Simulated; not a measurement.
Structure: InGaP2 as one 8-atom ordering (Pmn2_1) on the zincblende lattice, at its r2SCAN minimum. It is orthorhombic, Pmn2_1 (No. 31); conventional cell a = 4.005 Å, b = 8.050 Å, c = 5.674 Å, 22.86 Å³ an atom. Ga is surrounded by 4 P at 2.36–2.40 Å; P is surrounded by 3 Ga at 2.37–2.40 Å and 1 In at 2.56 Å; In is surrounded by 4 P at 2.53–2.56 Å; P is surrounded by 1 Ga at 2.36 Å and 3 In at 2.53–2.55 Å.

```xyz
8
Lattice="4.0047 0.0000 0.0000 0.0000 8.0500 0.0000 0.0000 0.0000 5.6736" Properties=species:S:1:pos:R:3 pbc="T T T"
Ga    0.0000    4.9615    0.0149
P     2.0023    4.9176    4.3628
Ga    2.0023    3.0885    2.8517
P     0.0000    3.1324    1.5259
In    0.0000    1.0812   -0.0005
P     2.0023    1.1101    4.1333
In    2.0023    6.9687    2.8363
P     0.0000    6.9399    1.2965
```

4 runs of a PAW code on this cell differ in the functional (and in the settings that go with it). Levels are in eV from each run's valence top; v1 is the last filled band, c1 the first empty one.

Run A, mean stress 0.0 GPa (compression positive):
```
point     v4     v3     v2     v1    c1    c2
    Γ  -1.15  -0.10  -0.08   0.00  2.50  2.81
    X  -2.73  -2.73  -1.29  -1.29  2.92  2.92
    S  -2.63  -2.63  -2.38  -2.38  3.98  3.98
    Y  -1.45  -1.24  -0.52  -0.10  3.15  3.69
```

Run B, mean stress +0.2 GPa (compression positive):
```
point     v4     v3     v2     v1    c1    c2
    Γ  -1.13  -0.10  -0.10   0.00  1.86  2.13
    X  -2.69  -2.69  -1.27  -1.27  2.26  2.26
    S  -2.59  -2.59  -2.35  -2.35  3.30  3.30
    Y  -1.43  -1.23  -0.51  -0.09  2.47  3.01
```

Run C, mean stress +2.0 GPa (compression positive):
```
point     v4     v3     v2     v1    c1    c2
    Γ  -1.03  -0.11  -0.10   0.00  0.99  1.49
    X  -2.47  -2.47  -1.17  -1.17  1.64  1.64
    S  -2.40  -2.40  -2.18  -2.18  2.57  2.57
    Y  -1.36  -1.18  -0.47  -0.08  1.75  2.15
```

Run D, mean stress 0.0 GPa (compression positive):
```
point     v4     v3     v2     v1    c1    c2
    Γ  -1.08  -0.11  -0.10   0.00  1.46  1.74
    X  -2.57  -2.57  -1.22  -1.22  1.89  1.89
    S  -2.49  -2.49  -2.26  -2.26  2.84  2.84
    Y  -1.40  -1.21  -0.49  -0.09  2.01  2.50
```

Task: Match the runs to PBE, r2SCAN, HSE06, PBE0.

Result: A is PBE0, B is HSE06, C is PBE, D is r2SCAN. In order of the gap: PBE 0.99, r2SCAN 1.46, HSE06 1.86, PBE0 2.50 eV.

Note: simulated data, non-magnetic, for a generated structure that need not be the stable one.

Spin-orbit coupling is left out.

The program warns that its thresholds are loose for a hybrid's stress.

The meshes of the hybrids are coarse, so their gaps aren't converged to the digits shown.

Wall-clock times with 8 atoms in the input: r2SCAN single point, 19 s; PBE band structure, 24 s; PBE relaxation, 55 s; r2SCAN relaxation, 77 s; PBE0 single point, 2.7 min; HSE06 single point, 2.7 min. They ran on 4 threads of Arm Neoverse V1. Launch command: `dft run input.yaml --threads 4 --pin off --max-ram 6451MiB --backend cpu --events-out ev --progress --plain --runs-dir out`. Each time covers all that its run computed. The hosts were shared, and the program was a development build.
